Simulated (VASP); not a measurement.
# LiF in VASP: relaxation of the atoms with PBEsol

Aim: the relaxation of the atoms of LiF with PBEsol.

Program: VASP 6.6.1. These are calculated values, not measurements. Logs are shortened: lines on timing, memory, paths and dates and some standing lists are left out, and cuts for length are marked.

### 1 Starting point

The cell holds a slab with vacuum, 16 atoms: a = 2.827 Å, b = 3.998 Å, c = 23.894 Å, α = 90.00°, β = 90.00°, γ = 90.00°.

The cell was built by a generator and needn't be a form met in nature.

### 2 Relaxation of the atoms, PBEsol

File INCAR:

```
SYSTEM = LiF
  PREC = Accurate
  ENCUT = 520
  EDIFF = 1E-7
  ISMEAR = 0
  SIGMA = 0.03
  LREAL = .FALSE.
  LASPH = .TRUE.
  NELM = 120
  ALGO = Fast
  ISIF = 2
  LWAVE = .FALSE.
  LCHARG = .FALSE.
  LDIPOL = .TRUE.
  IDIPOL = 3
  DIPOL = 0.5 0.5 0.500
  GGA = PS
  IBRION = 2
  NSW = 90
  EDIFFG = -0.01
  KPAR = 4
```

File KPOINTS:

```
Automatic mesh
0
G
  9 7 1
  0 0 0
```

File POSCAR:

```
LiF
1.0
    2.8268432400      0.0000000000      0.0000000000
    0.0000000000      3.9977600000      0.0000000000
    0.0000000000      0.0000000000     23.8939587700
Li F
8 8
Direct
    0.0000000000      0.0000000000      0.2929610800
    0.5000000000      0.5000000000      0.3521156500
    0.0000000000      0.0000000000      0.4112702200
    0.5000000000      0.5000000000      0.4704248000
    0.0000000000      0.0000000000      0.5295752000
    0.5000000000      0.5000000000      0.5887297800
    0.0000000000      0.0000000000      0.6478843500
    0.5000000000      0.5000000000      0.7070389200
    0.0000000000      0.5000000000      0.2929610800
    0.5000000000      0.0000000000      0.3521156500
    0.0000000000      0.5000000000      0.4112702200
    0.5000000000      0.0000000000      0.4704248000
    0.0000000000      0.5000000000      0.5295752000
    0.5000000000      0.0000000000      0.5887297800
    0.0000000000      0.5000000000      0.6478843500
    0.5000000000      0.0000000000      0.7070389200
```

Potentials or basis: VASP PAW PBE potentials, release 64 (Li_sv, F).

The run is started by

```
> cat potpaw_PBE.64/Li_sv/POTCAR potpaw_PBE.64/F/POTCAR > POTCAR
> mpirun -np 4 vasp_std > vasp.out
```

OUTCAR:

```text
SYSTEM = LiF
   PREC = Accurate
   ENCUT = 520
   EDIFF = 1E-7
   ISMEAR = 0
   LREAL = .FALSE.
   LASPH = .TRUE.
   NELM = 120
   ISIF = 2
   GGA = PS
   IBRION = 2
   NSW = 90
   EDIFFG = -0.01

 ion  position               nearest neighbor table
   1  0.000  0.000  0.293-   9 2.00   9 2.00  10 2.00  10 2.00
   2  0.500  0.500  0.352-  10 2.00  10 2.00  11 2.00  11 2.00   9 2.00   9 2.00
   3  0.000  0.000  0.411-  11 2.00  11 2.00  10 2.00  10 2.00  12 2.00  12 2.00
   4  0.500  0.500  0.470-  13 2.00  13 2.00  12 2.00  12 2.00  11 2.00  11 2.00
   5  0.000  0.000  0.530-  12 2.00  12 2.00  13 2.00  13 2.00  14 2.00  14 2.00
   6  0.500  0.500  0.589-  14 2.00  14 2.00  15 2.00  15 2.00  13 2.00  13 2.00
   7  0.000  0.000  0.648-  15 2.00  15 2.00  14 2.00  14 2.00  16 2.00  16 2.00
   8  0.500  0.500  0.707-  16 2.00  16 2.00  15 2.00  15 2.00
   9  0.000  0.500  0.293-   1 2.00   1 2.00   2 2.00   2 2.00
  10  0.500  0.000  0.352-   2 2.00   2 2.00   3 2.00   3 2.00   1 2.00   1 2.00
  11  0.000  0.500  0.411-   3 2.00   3 2.00   2 2.00   2 2.00   4 2.00   4 2.00
  12  0.500  0.000  0.470-   5 2.00   5 2.00   4 2.00   4 2.00   3 2.00   3 2.00
  13  0.000  0.500  0.530-   4 2.00   4 2.00   5 2.00   5 2.00   6 2.00   6 2.00
  14  0.500  0.000  0.589-   6 2.00   6 2.00   7 2.00   7 2.00   5 2.00   5 2.00
  15  0.000  0.500  0.648-   7 2.00   7 2.00   6 2.00   6 2.00   8 2.00   8 2.00
  16  0.500  0.000  0.707-   8 2.00   8 2.00   7 2.00   7 2.00

  LATTYP: Found a simple orthorhombic cell.
 ALAT       =     2.8268432400
 B/A-ratio  =     1.4142135451
 C/A-ratio  =     8.4525234480

  Lattice vectors:

 A1 = (   2.8268432400,   0.0000000000,   0.0000000000)
 A2 = (   0.0000000000,   3.9977600000,   0.0000000000)
 A3 = (   0.0000000000,   0.0000000000,  23.8939587700)

Analysis of symmetry for initial positions (statically):
=====================================================================
 Subroutine PRICEL returns:
 Original cell was already a primitive cell.

 Routine SETGRP: Setting up the symmetry group for a
 simple orthorhombic supercell.

 Subroutine GETGRP returns: Found  8 space group operations
 (whereof  4 operations were pure point group operations)
 out of a pool of  8 trial point group operations.

The static configuration has the point symmetry C_2v.
 The point group associated with its full space group is D_2h.

Analysis of symmetry for dynamics (positions and initial velocities):
=====================================================================
 Subroutine PRICEL returns:
 Original cell was already a primitive cell.

 Routine SETGRP: Setting up the symmetry group for a
 simple orthorhombic supercell.

 Subroutine GETGRP returns: Found  8 space group operations
 (whereof  4 operations were pure point group operations)
 out of a pool of  8 trial point group operations.

The dynamic configuration has the point symmetry C_2v.
 The point group associated with its full space group is D_2h.

 Subroutine INISYM returns: Found  8 space group operations
 (whereof  4 operations are pure point group operations),
 and found     1 'primitive' translations

----------------------------------------------------------------------------------------

                                     Primitive cell

  volume of cell :     270.0266

  direct lattice vectors                    reciprocal lattice vectors
     2.826843240  0.000000000  0.000000000     0.353751487  0.000000000  0.000000000
     0.000000000  3.997760000  0.000000000     0.000000000  0.250140078  0.000000000
     0.000000000  0.000000000 23.893958770     0.000000000  0.000000000  0.041851583

  length of vectors
     2.826843240  3.997760000 23.893958770     0.353751487  0.250140078  0.041851583

  position of ions in fractional coordinates (direct lattice)
     0.000000000  0.000000000  0.292961080
     0.500000000  0.500000000  0.352115650
     0.000000000  0.000000000  0.411270220
     0.500000000  0.500000000  0.470424800
     0.000000000  0.000000000  0.529575200
     0.500000000  0.500000000  0.588729780
[... 8 lines left out ...]
     0.000000000  0.500000000  0.647884350
[... 68 lines left out ...]
  0.444444  0.428571  0.000000      4.000000
   k-points           NKPTS =     20   k-points in BZ     NKDIM =     20   number of bands    NBANDS=     49
   number of dos      NEDOS =    301   number of ions     NIONS =     16
   total plane-waves  NPLWV = 129600
   dimension x,y,z NGX =    24 NGY =   30 NGZ =  180
   dimension x,y,z NGXF=    48 NGYF=   60 NGZF=  360
   ions per type =               8   8
   NGX,Y,Z   is equivalent  to a cutoff of  14.11, 12.48, 12.52 a.u.
   NGXF,Y,Z  is equivalent  to a cutoff of  28.23, 24.95, 25.05 a.u.
 SYSTEM =  LiF
   PREC   = accura    normal or accurate (medium, high low for compatibility)
   ISTART =      0    job   : 0-new  1-cont  2-samecut
   ICHARG =      2    charge: 1-file 2-atom 10-const
   ISPIN  =      1    spin polarized calculation?
   LNONCOLLINEAR =      F non collinear calculations
   LSORBIT =      F    spin-orbit coupling
   LASPH  =      T    aspherical Exc in radial PAW
   ENCUT  =  520.0 eV  38.22 Ry    6.18 a.u.   5.26  7.43 44.43*2*pi/ulx,y,z
   NELM   =    120;   NELMIN=  2; NELMDL= -5     # of ELM steps
   EDIFF  = 0.1E-06   stopping-criterion for ELM
   LREAL  =      F    real-space projection
   EDIFFG = -.1E-01   stopping-criterion for IOM
   NSW    =     90    number of steps for IOM
   IBRION =      2    ionic relax: 0-MD 1-quasi-New 2-CG
   NFREE  =      1    steps in history (QN), initial steepest desc. (CG)
   ISIF   =      2    stress and relaxation
   ISYM   =      2    0-nonsym 1-usesym 2-fastsym
   POTIM  = 0.5000    time-step for ionic-motion
   TEBEG  =    0.0;   TEEND  =   0.0 temperature during run
   PSTRESS=    0.0 pullay stress
   NELECT =      80.0000    total number of electrons
   NUPDOWN=      -1.0000    fix difference up-down
   EMIN   =  10.00;   EMAX   =-10.00  energy-range for DOS
   EFERMI =   0.00;   METHOD = LEGACY
   ISMEAR =     0;   SIGMA  =   0.03  broadening in eV -4-tet -1-fermi 0-gaus
   EFERMI_NEDOS =   21; number of points for ismear=-14 and -15
   IALGO  =     68    algorithm
   IMIX   =      4    mixing-type and parameters
     AMIX     =   0.40;   BMIX     =  1.00
     AMIX_MAG =   1.60;   BMIX_MAG =  1.00
  volume/ion in A,a.u.               =      16.88       113.89
  Fermi-wavevector in a.u.,A,eV,Ry     =   1.091363  2.062377 16.205541  1.191074
  Thomas-Fermi vector in A             =   2.227607
   LORBIT       =      0    0 simple, 1 ext, 2 COOP (PROOUT), +10 PAW based schemes
   GGA     = PS    functional components
   LHFCALC =     F    Hartree Fock is set to
   AEXX    =    0.0000 exact exchange contribution
   IVDW    =     0    specifies the selected vdW correction
   LEPSILON=     F    determine dielectric tensor
   LRPA    =     F    only Hartree local field effects (RPA)
 conjugate gradient relaxation of ions
 non-spin polarized calculation
 RMM-DIIS sequential band-by-band and
 Gauss-broadening in eV      SIGMA  =   0.03
  energy-cutoff  :      520.00
  volume of cell :      270.03
 maximum number of plane-waves:      7312
 NGX is ok and might be reduce to    24
   NGX = 11   NGY = 15   NGZ = 89

--------------------------------------- Ionic step        1  -------------------------------------------

 number of electron      79.9999967 magnetization

 Free energy of the ion-electron system (eV)
  ---------------------------------------------------
  ext. energy  EPLUGINS =         0.00000000
  ---------------------------------------------------
  free energy    TOTEN  =       -77.49669225 eV

  energy without entropy =      -77.49669225  energy(sigma->0) =      -77.49669225

------------------------ aborting loop because EDIFF is reached ----------------------------------------

  FORCE on cell =-STRESS in cart. coord.  units (eV):
  Direction    XX          YY          ZZ          XY          YZ          ZX
  --------------------------------------------------------------------------------------
  -------------------------------------------------------------------------------------
  Total        1.7394057     -4.5685246     -1.4287269      0.0000000      0.0000000      0.0000000
  in kB       10.3205995    -27.1069089     -8.4772163      0.0000000      0.0000000      0.0000000
  external PRESSURE =      -8.4211752 kB  Pullay stress =       0.0000000 kB
[... 131 lines left out ...]
  FREE ENERGIE OF THE ION-ELECTRON SYSTEM (eV)
  ---------------------------------------------------
  free  energy   TOTEN  =       -77.6051203937 eV

  energy  without entropy=      -77.6051203937  energy(sigma->0) =      -77.60512039

[... ionic steps 4 to 7 ...]

--------------------------------------- Ionic step        8  -------------------------------------------

 number of electron      79.9999953 magnetization

------------------------ aborting loop because EDIFF is reached ----------------------------------------
[... 89 lines left out ...]
  FREE ENERGIE OF THE ION-ELECTRON SYSTEM (eV)
  ---------------------------------------------------
  free  energy   TOTEN  =       -77.6357069708 eV

  energy  without entropy=      -77.6357069708  energy(sigma->0) =      -77.63570697

 dipolmoment           0.000000      0.000000     -0.000000 electrons x Angstroem

--------------------------------------- Ionic step       10  -------------------------------------------

 number of electron      79.9999957 magnetization

 dipolmoment           0.000000      0.000000      0.000000 electrons x Angstroem

 Free energy of the ion-electron system (eV)
  ---------------------------------------------------
  ext. energy  EPLUGINS =         0.00000000
  ---------------------------------------------------
  free energy    TOTEN  =       -77.63592505 eV

  energy without entropy =      -77.63592505  energy(sigma->0) =      -77.63592505

 E-fermi :  -3.6877     XC(G=0):  -5.3508

 val. band max:       -3.8763776654   @ k =   0.0000   0.0000   0.0000
 cond. band min:       2.3398579884   @ k =   0.0000   0.0000   0.0000
 fundamental gap:      6.2162356538
 Fermi energy:        -3.6876778114

 k-point     1 :       0.0000    0.0000    0.0000
  band No.  band energies     occupation
      1     -45.4413      2.00000
      2     -45.4413      2.00000
      3     -44.8385      2.00000
      4     -44.8331      2.00000
      5     -44.7134      2.00000
      6     -44.6787      2.00000
[... 1029 lines left out ...]
     48       8.4371      0.00000
     49       8.8841      0.00000

------------------------ aborting loop because EDIFF is reached ----------------------------------------

 vacuum level on the upper side and lower side of the slab       (xc-potential included)        -0.003        -0.003

  FORCE on cell =-STRESS in cart. coord.  units (eV):
  Direction    XX          YY          ZZ          XY          YZ          ZX
  --------------------------------------------------------------------------------------
  -------------------------------------------------------------------------------------
  Total        2.4571646     -3.7337998     -0.4751473      0.0000000      0.0000000      0.0000000
  in kB       14.5793542    -22.1541482     -2.8192417      0.0000000      0.0000000      0.0000000
  external PRESSURE =      -3.4646786 kB  Pullay stress =       0.0000000 kB
[... 31 lines left out ...]
  FREE ENERGIE OF THE ION-ELECTRON SYSTEM (eV)
  ---------------------------------------------------
  free  energy   TOTEN  =       -77.6359250451 eV

  energy  without entropy=      -77.6359250451  energy(sigma->0) =      -77.63592505

 reached required accuracy - stopping structural energy minimisation

 vacuum level on the upper side and lower side of the slab         3.276         3.276
```

Wall time 12 min (4 MPI ranks of Intel Xeon Platinum 8559C (Emerald Rapids), shared host); peak memory 0.52 GiB.

Results:

| Property | Result |
| --- | --- |
| Free energy | -77.6359 eV |
| Energy gained by relaxing | 8.7 meV/atom |
| Ionic steps | 10 |
| Largest force after relaxing | 0.007 eV/Å |
| Band gap on the k mesh | 6.22 eV, direct |

Forces in eV/Å, atoms in the order of the input:
```
Li   0.000  0.000 -0.001
Li   0.000  0.000  0.000
Li   0.000  0.000  0.007
Li   0.000  0.000  0.002
Li   0.000  0.000 -0.002
Li   0.000  0.000 -0.007
Li   0.000  0.000  0.000
Li   0.000  0.000  0.001
F    0.000  0.000 -0.002
F    0.000  0.000  0.000
F    0.000  0.000  0.005
F    0.000  0.000 -0.002
F    0.000  0.000  0.002
F    0.000  0.000 -0.005
F    0.000  0.000  0.000
F    0.000  0.000  0.002
```

Step by step:
| step | energy change (eV) | largest force (eV/Å) | pressure (GPa) |
| --- | --- | --- | --- |
| 1 | 0.0000 | 0.6451 | -0.84 |
| 2 | -0.0555 | 0.4558 | -0.78 |
| 3 | -0.1084 | 0.3555 | -0.52 |
| 4 | -0.1093 | 0.3499 | -0.56 |
| 5 | -0.1308 | 0.1466 | -0.45 |
| 6 | -0.1358 | 0.0899 | -0.35 |
| 7 | -0.1376 | 0.0526 | -0.35 |
| 8 | -0.1381 | 0.0587 | -0.34 |
| 9 | -0.1390 | 0.0256 | -0.34 |
| 10 | -0.1392 | 0.0067 | -0.35 |

Final structure:
```yaml
crystal:
  lattice:
    - [2.82684, 0.00000, 0.00000]
    - [0.00000, 3.99776, 0.00000]
    - [0.00000, 0.00000, 23.89396]
  atoms:
    - { symbol: Li, position: [0.00000, 0.00000, 0.29840] }
    - { symbol: Li, position: [0.50000, 0.50000, 0.34752] }
    - { symbol: Li, position: [0.00000, 0.00000, 0.41213] }
    - { symbol: Li, position: [0.50000, 0.50000, 0.46938] }
    - { symbol: Li, position: [0.00000, 0.00000, 0.53062] }
    - { symbol: Li, position: [0.50000, 0.50000, 0.58787] }
    - { symbol: Li, position: [0.00000, 0.00000, 0.65248] }
    - { symbol: Li, position: [0.50000, 0.50000, 0.70160] }
    - { symbol: F, position: [0.00000, 0.50000, 0.29322] }
    - { symbol: F, position: [0.50000, 0.00000, 0.35033] }
    - { symbol: F, position: [0.00000, 0.50000, 0.41086] }
    - { symbol: F, position: [0.50000, 0.00000, 0.47020] }
    - { symbol: F, position: [0.00000, 0.50000, 0.52980] }
    - { symbol: F, position: [0.50000, 0.00000, 0.58914] }
    - { symbol: F, position: [0.00000, 0.50000, 0.64967] }
    - { symbol: F, position: [0.50000, 0.00000, 0.70678] }
```

Caveat: the cutoff is under 1.25 times the usual one of these potentials, so pressure, stress and relaxed cells hold a basis-set (Pulay) error; the PAW data sets were made with another functional, which shifts forces and pressure a little. As with any semilocal functional, this PBEsol gap is likely too small.
